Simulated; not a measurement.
A set of 12 reactions (hydrogen abstraction), with CCSD(T)/CBS values in kJ/mol:

```
                                                    reaction      ΔE
                         `F[SiH2]F` + Cl• → `F[SiH]F`• + HCl   -22.6
    `[F][GaH][Cl]` + `F[C](F)F`• → `[F][Ga][Cl]`• + `FC(F)F`  -119.5
                                 `CNC` + F• → `C[N]C`• + H–F  -165.9
   `[CH3][SnH2][SiH3]` + `[OH]`• → `[CH3][SnH][SiH3]`• + H₂O  -195.2
                         `CCCC` + `[OH]`• → `C[CH]CC`• + H₂O   -81.4
                `CCCC` + `F[C](F)F`• → `C[CH]CC`• + `FC(F)F`   -30.7
       `[F][SnH]([Cl])[Cl]` + H• → `[F][Sn]([Cl])[Cl]`• + H₂  -138.2
               `O[SiH2]S` + `[SiH3]`• → `O[SiH2][S]`• + SiH₄    -9.0
      `[F][SnH]([Cl])[Cl]` + F• → `[F][Sn]([Cl])[Cl]`• + H–F  -273.6
                           `CNC` + `[CH3]`• → `C[N]C`• + CH₄   -42.2
                                  `CNC` + H• → `C[N]C`• + H₂   -30.6
`[NH2][AlH][Cl]` + `F[C](F)F`• → `[NH2][Al][Cl]`• + `FC(F)F`  -100.7
```

Computed with an electronic-structure code on PBE0-D4/def2-TZVP structures; ΔE is electronic, products minus reactants. CBS: MP2 limit from def2 TZ/QZ plus the TZ coupled-cluster correction, frozen cores. Small cases extrapolate CCSD(T) itself. Functionals use def2-TZVPP. B3LYP here is the variant with VWN-RPA as its local correlation; programs differ in this. HSE06 is defined as in plane-wave codes. Open shells (•) are unrestricted, without spin–orbit coupling. Spin–orbit coupling would lower the free atoms: a little for Cl, F. Elements past krypton have def2 core potentials. For Ga, Sn outer-core shells are correlated without core-valence functions, so the limit isn't a true one: a few kJ/mol of doubt a bond, and 10 to 20 or more in all where bonds break to atoms. Scalar relativity is left out up to krypton. One conformer a species, not always the lowest.

(1) Give the mean, mean absolute and largest difference (level minus CCSD(T)/CBS, kJ/mol) for: LDA (SPW92), PBE0-D4, HSE06-D4, ωB97X-V, ωB97M-V, revPBE, BLYP, r2SCAN, B3LYP, r2SCANh, LC-ωPBE, HF/def2-SVP, CCSD/def2-TZVPP, CCSD(T)/def2-TZVPP. (Estimate.)

The largest T1 diagnostic in the set is 0.016, for `[F][Sn]([Cl])[Cl]`• (customary mark 0.045).

CCSD(T)/CBS is a level of theory with its own doubt, and the functionals carry their triple-zeta basis error, so these figures describe this set and don't rank the functionals.

Results:

(1) The program gave:
```
             level   mean  mean absolute  largest
       LDA (SPW92)  -23.1           29.6    -80.7
           PBE0-D4   -1.4            4.2    -14.9
          HSE06-D4   -1.8            4.3    -15.2
           ωB97X-V    3.8            7.3     15.0
           ωB97M-V   -0.5            4.7     -9.5
            revPBE  -11.3           14.0    -32.3
              BLYP  -14.5           17.0    -46.3
            r2SCAN   -6.3           10.3    -21.2
             B3LYP   -7.2            9.4    -31.5
           r2SCANh   -3.5            7.9    -19.9
           LC-ωPBE    2.8            5.0      8.9
       HF/def2-SVP   35.9           43.1    122.6
   CCSD/def2-TZVPP    5.2            7.7     20.5
CCSD(T)/def2-TZVPP    3.5            4.9     12.5
```

Wall-clock times of runs on species here (2 to 14 atoms): LC-wPBE/def2-TZVPP single point (9 runs), 0.4 to 4 s each on 2 to 4 threads; PBE0-D4/def2-TZVPP single point (27 runs), 0.05 to 8 s each on 2 to 4 threads; wB97X-V/def2-TZVPP single point (27 runs), 0.15 to 21 s each on 2 to 4 threads; B97M-V/def2-TZVPP single point (27 runs), 0.15 to 13 s each on 2 to 4 threads; CCSD(T)/def2-TZVPP single point (27 runs), 0.1 s to 24 min each on 2 to 4 threads, plus one NVIDIA H100 GPU for one of the runs; PBE0-D4/def2-TZVP vibrational analysis (27 runs), 0.15 s to 3.1 min each on 2 to 4 threads. They ran on various AMD EPYC and Arm Neoverse processors (where recorded). Some hosts and some GPUs were shared, and the program was a development build.
